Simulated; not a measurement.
Trial structure of ZrTi3Ge8, not yet relaxed:

```cif
data_structure
_symmetry_space_group_name_H-M 'C222'
_symmetry_Int_Tables_number 21
_cell_length_a 5.2309
_cell_length_b 8.9720
_cell_length_c 9.1190
_cell_angle_alpha 90.000
_cell_angle_beta 90.000
_cell_angle_gamma 90.000
_cell_volume 427.97
loop_
_atom_site_label
_atom_site_type_symbol
_atom_site_symmetry_multiplicity
_atom_site_Wyckoff_symbol
_atom_site_fract_x
_atom_site_fract_y
_atom_site_fract_z
_atom_site_occupancy
Zr1 Zr 2 b 0.50000 0.00000 0.00000 1
Ti1 Ti 4 k 0.25000 0.25000 0.75000 1
Ti2 Ti 2 d 0.00000 0.00000 0.50000 1
Ge1 Ge 8 l 0.25000 0.08263 0.25000 1
Ge2 Ge 4 h 0.50000 0.16737 0.50000 1
Ge3 Ge 4 g 0.50000 0.66737 0.00000 1
```

Theory: DFT PBE, scalar-relativistic, plane waves, PAW. Cutoff 420 eV; k points 4×4×2 on the computed 12-atom cell (Γ-centred); Gaussian smearing, width 0.10 eV; no spin polarisation.

The zero of energy is the elements' standard structures at the same level; no fitted shifts are applied.

Problem. What does a single point on this coarse mesh give?

Solution. The pressure is -6.1 GPa (the mean over three directions, positive in compression), the largest force is 0.57 eV/Å, and the energy is −0.42 eV/atom against the elements. The shortest distance is 2.73 Å.

Problem. How much does it gain on relaxing, and where does it end?

Solution. Relaxing gains under 0.1 eV/atom (the start's value is from the coarse mesh, so the gain is rough) in 11 ionic steps and ends at −0.44 eV/atom on the finer mesh. The symmetry stays C222 (No. 21). The volume per atom shrinks by 6.1 %, from 17.8 to 16.8 Å³. The shortest distance goes from 2.73 Å (Ti–Ge and Zr–Ge) to 2.62 Å (Ti–Ge). Conventional cell: a = 5.131 Å, b = 8.773 Å, c = 8.931 Å. Zr is surrounded by 4 Ge at 2.73 Å, 6 Ge at 2.93–2.95 Å and 4 Ti at 3.39 Å; Ti on a site of symmetry 2 has 4 Ge at 2.66–2.69 Å, 6 Ge at 2.92–2.97 Å, 2 Ti at 3.38 Å and 2 Zr at 3.39 Å; Ge on a site of symmetry 1 has 1 Ti at 2.62 Å, 2 Ge at 2.65–2.71 Å, 1 Zr at 2.73 Å, 3 Ge at 2.92–2.98 Å, 3 Ti at 2.92–2.97 Å and 4 Ge at 3.33–3.43 Å; 3 more sites not described.

The last run used an 8×8×4 mesh (in the run's order of axes) for its 12-atom cell and Gaussian smearing of 0.10 eV. The relaxation can't lower the symmetry of the start. Symmetry constrained the relaxation, so the result can be a saddle point.

Wall-clock times with 12 atoms in the input, where recorded: PBE single point (2 runs), 9.4 to 36 s each; PBE cell relaxation (2 runs), 56 s to 4.7 min each. They ran on 4 threads of Intel Xeon at 2.7 GHz. Launch command: `dft run input.yaml --threads 4 --pin off --max-ram 8192MiB --backend cpu --events-out ev --progress --plain --runs-dir out`. Each time covers all that its run computed. The hosts were shared, and the program was a development build.
